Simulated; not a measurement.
# Elastic constants of ZnHgO$_{2}$: input and output

These are results of DFT PBE, scalar-relativistic, plane waves, PAW, not measurements.

It can be run as:
```bash
dft run input.yaml --threads 1 --pin off --backend cpu --events-out ev --progress --plain --runs-dir out  # memory cap (--max-ram) not shown
```

Input (bare energies are in eV):
```yaml
crystal:
  lattice:
    - [3.4026092224, 0.0, 0.0]
    - [-1.7013046112, 2.9467460257, 0.0]
    - [0.0, 0.0, 5.9577559239]
  atoms:
    - { symbol: Zn, position: [0.3333333333, 0.6666666667, 0.0054384972] }
    - { symbol: Hg, position: [0.6666666667, 0.3333333333, 0.5260539214] }
    - { symbol: O, position: [0.3333333333, 0.6666666667, 0.3306959002] }
    - { symbol: O, position: [0.6666666667, 0.3333333333, 0.9020116811] }
basis:
  ecutwfc: 420
kpoints:
  mp_grid: { grid: [15, 15, 8] }
hamiltonian:
  xc: pbe
scf:
  occupations: { method: fermi_dirac, width: 0.15 }
output:
  forces: true
  stress: true
  eigenvalues: true
elastic:
  mode: clamped_ion
  amplitude: 0.005
  stencil: two_point
```

From the output:
```
--- Elastic constants: 3 strain directions × 2 members + reference (group order 6) ---
  dense FFT box of the reference and of every strained cell: 24×24×45
  strains applied: 11, 33, 23; error gains: componentwise 1.00 (the most a stress slope's error grows in a printed constant), spectral 1.41 (1 for all six strains in a standard setting)
  C = ∂σ_k/∂η_j (tension-positive GPa; Voigt order 11 22 33 23 13 12):
       151.386     65.457     60.256     -4.382     -0.000      0.000
        65.457    151.386     60.256      4.382      0.000     -0.000
        60.258     60.258    257.694     -0.000      0.000      0.000
        -4.379      4.379     -0.000     35.519      0.000      0.000
         0.000      0.000      0.000     -0.000     35.519     -4.379
         0.000     -0.000      0.000      0.000     -4.382     42.964
  reference stress σ⁰ (GPa):     -0.008     -0.008      0.010      0.000     -0.000      0.000
  C* (energy form; C + prestress term) asymmetry max|C*_kj − C*_jk| = 1.863e-2 GPa — a small one proves nothing (zero by symmetry where the batch's group is 432, −43m or m−3m); a large one is finite-difference/SCF noise where every solve ...
  moduli (Voigt/Reuss/Hill, GPa): K = 103.60/98.98/101.29   G = 47.77/42.75/45.26   E = 118.18   ν = 0.306
  mechanically stable: yes (min eigenvalue of sym C = 33.49 GPa)
  strain η (Voigt 11):  stress-route row diagonal C_11 = 151.39 GPa, energy-path curvature d²(F+E_count+ΔE)/dδ²/Ω₀ = 151.42 GPa
         δ    σ_11 (GPa) F (eV) n_scf n_hpsi n_pw
    -5.000e-3      -0.7786      -18265.3880354      16  398738   1184
     5.000e-3       0.7352      -18265.3880641      12  315822   1196
  strain η (Voigt 33):  stress-route row diagonal C_33 = 257.69 GPa, energy-path curvature d²(F+E_count+ΔE)/dδ²/Ω₀ = 257.63 GPa
         δ    σ_33 (GPa) F (eV) n_scf n_hpsi n_pw
    -5.000e-3      -1.3103      -18265.3875664      15  154153   1184
     5.000e-3       1.2666      -18265.3875415      11  123954   1196
  strain η (Voigt 23):  stress-route row diagonal C_44 = 35.52 GPa, energy-path curvature d²(F+E_count+ΔE)/dδ²/Ω₀ = 35.56 GPa
         δ    σ_23 (GPa) F (eV) n_scf n_hpsi n_pw
    -5.000e-3      -0.1781      -18265.3885955      12  326819   1186
     5.000e-3       0.1771      -18265.3885963      10  287555   1186
```

The cell was built by swapping an element in a database structure (itself possibly hypothetical) and relaxing; it need not be the stable form of this composition. Without a gap, frequencies and elastic constants depend on the k mesh and the smearing, soft modes and shear constants most. Spin–orbit coupling is left out, which matters for heavy elements. A semilocal functional can close a gap that the real compound has.

Clamped-ion constants are upper bounds: once the atoms relax, a strain can turn out softer or unstable.

The bands only touch here, so at this level the crystal is a zero-gap semiconductor or semimetal, not an ordinary metal; spin–orbit coupling, left out, can open or move such a gap.

Cost: the PBE elastic-constant run behind this (4 atoms in its input) took 3.9 min on one thread (processor not recorded). The program was a development build.
